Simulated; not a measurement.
An input:

```yaml
crystal:
  lattice:
    - [0.0, 3.1533062358, 3.1533062358]
    - [3.1533062358, 0.0, 3.1533062358]
    - [3.1533062358, 3.1533062358, 0.0]
  atoms:
    - { symbol: Li, position: [0.125, 0.125, 0.125] }
    - { symbol: Li, position: [0.875, 0.875, 0.875] }
hamiltonian:
  xc: blyp
  pseudopotentials:
    kind: paw
    paw:
      Li: "pseudopotentials/Li.paw"
basis:
  ecutwfc: 420
  fft_grid_basis: typed
kpoints:
  mp_grid: { grid: [10, 10, 10], shift: [0, 0, 0] }
magnetization:
  spin_polarized: false
scf:
  occupations: { method: fermi_dirac, width: 0.1 }
  lower_state_search: "off"
output:
  stress: true
```

and its output:

```
Engine: dft, aarch64-unknown-linux-gnu
Pseudopotentials: kind: paw
Pseudopotential: Li, paw, valence charge 3, recommended cutoff 420 eV (normal) 
Functional definition: BLYP
  parameter beta = 0.0042
  parameter a = 0.04918
  parameter b = 0.132
  parameter c = 0.2533
  parameter d = 0.349
  exchange = b88_x(beta = beta)
  correlation = lyp_c(a = a, b = b, c = c, d = d)
Crystal: 2 atoms, lattice volume = 62.709 Å³
Basis set: ecut = 420 eV, 1243 PW (Γ), exchange–correlation on 60×60×60 points (8 copies of the dense FFT grid, shifted against one another)
Bands: 7, of which v1, the nominal top of the filled ones, is band 3 counted from 1 (2 counted from 0)
Symmetry: 48 space group operations
Space group: Fd-3m (ITA 227), of the structure as read, at distance tolerance 4.0e-5 Å
k-points: 47 of 1000
Non-local potential: Li, projectors of the file, l = 0: 3, l = 1: 2, l = 2: 1
PAW form: soft (Blöchl's): semilocal exchange-correlation on the pseudo side does not see the compensation charge
PAW one-centre angular grid: Li, 110 points (default); XC on 96 Gauss nodes
Initial density: superposition of atomic densities (neutral atoms: chi_scale 0, normalization atom), corrected by the library's trained network
Initial wavefunctions: pseudopotential atomic-orbital guess
Functional: x = b88, c = lyp
SCF iter   1: F=—  HF=-408.895878 eV  |F-HF|=—  |Δ(HF+E_count)|=         —  Δρ=1.15e-3  dr2=1.09e-3  ethr=1.77e-3  ⟨swp⟩=4.5  Hψ=2346  notcnv=0
SCF iter   2: F=—  HF=-408.899799 eV  |F-HF|=—  |Δ(HF+E_count)|=   3.92e-3  Δρ=8.04e-4  dr2=6.21e-4  ethr=1.82e-5  ⟨swp⟩=2.0  Hψ=766  notcnv=0
SCF iter   3: F=—  HF=-408.902916 eV  |F-HF|=—  |Δ(HF+E_count)|=   3.12e-3  Δρ=2.16e-4  dr2=6.86e-5  ethr=1.03e-5  ⟨swp⟩=2.0  Hψ=564  notcnv=0
SCF iter   4: F=—  HF=-408.903076 eV  |F-HF|=—  |Δ(HF+E_count)|=   1.60e-4  Δρ=4.35e-5  dr2=6.81e-7  ethr=1.14e-6  ⟨swp⟩=2.0  Hψ=402  notcnv=0
iter 5 did not close the SCF: its close was put off for the readings that it lacked (scf_convergence_deferred on its scf_iter line)
SCF iter   5: F=-408.903089 eV  HF=-408.903089 eV  |F-HF|=5.86e-8  |Δ(HF+E_count)|=   1.29e-5  Δρ=4.66e-6  dr2=1.35e-8  ethr=1.14e-8  ⟨swp⟩=3.0  Hψ=498  notcnv=0
SCF iter   6: F=-408.903089 eV  HF=-408.903089 eV  |F-HF|=1.94e-9  |Δ(HF+E_count)|=   7.09e-8  Δρ=6.90e-7  dr2=5.37e-10  ethr=2.25e-10  ⟨swp⟩=1.9  Hψ=968  notcnv=0
SCF 1 converged in 6 iterations: F = -408.903089 eV  dr2 = 5.37e-10
SCF converged after 6 iterations
Free energy (F): -408.903089 eV
Harris-Foulkes:  -408.903089 eV  (|F-HF|=1.94e-9)
Internal energy: -408.868098 eV  (E = F + TS)
E sigma→0 (E₀):  -408.885594 eV
Entropy (-TS):   -0.034991 eV (-17.495 meV/atom)
Fermi energy:    0.281499 eV
--- Per-component energies (eV) ---
  E_band       = -193.743756
  E_kinetic    = 41.041628
  E_local      = -304.211934  (includes V_loc(G=0)·N_el)
  E_nonlocal   = -66.520272
  E_hartree    = 92.985430
  E_xc         = -18.240292
  E_vxc        = -23.580161  (∫ρ·V_xc dr)
  E_paw        = -43.227473  (= ΣΔE_a)
  E_vpaw       = -26.444056  (= ΣTr[D̂ρ^β])
  E_aug_tail   = 0.000033  (compensation charges beyond the density's cutoff)
  E_ewald      = -110.695217
  E_smearing   = -0.034991  (= −TS)
  E_closure    = 0.000000  (closes the sum)
  Σ components = -408.903089   (vs F -408.903089, Δ=0.00e0)
--- Stress (GPa, compression-positive) ---
       -0.304524       0.000000      -0.000000
       -0.000000      -0.304524      -0.000000
       -0.000000       0.000000      -0.304524
  P = ⅓ Tr σ = -0.3045 GPa (-3.045 kbar)
```

The BLYP equation of state behind this (2 atoms in its input) took 0.78 s of wall time on 2 threads of Arm Neoverse V1. The host was shared, and the program was a development build.
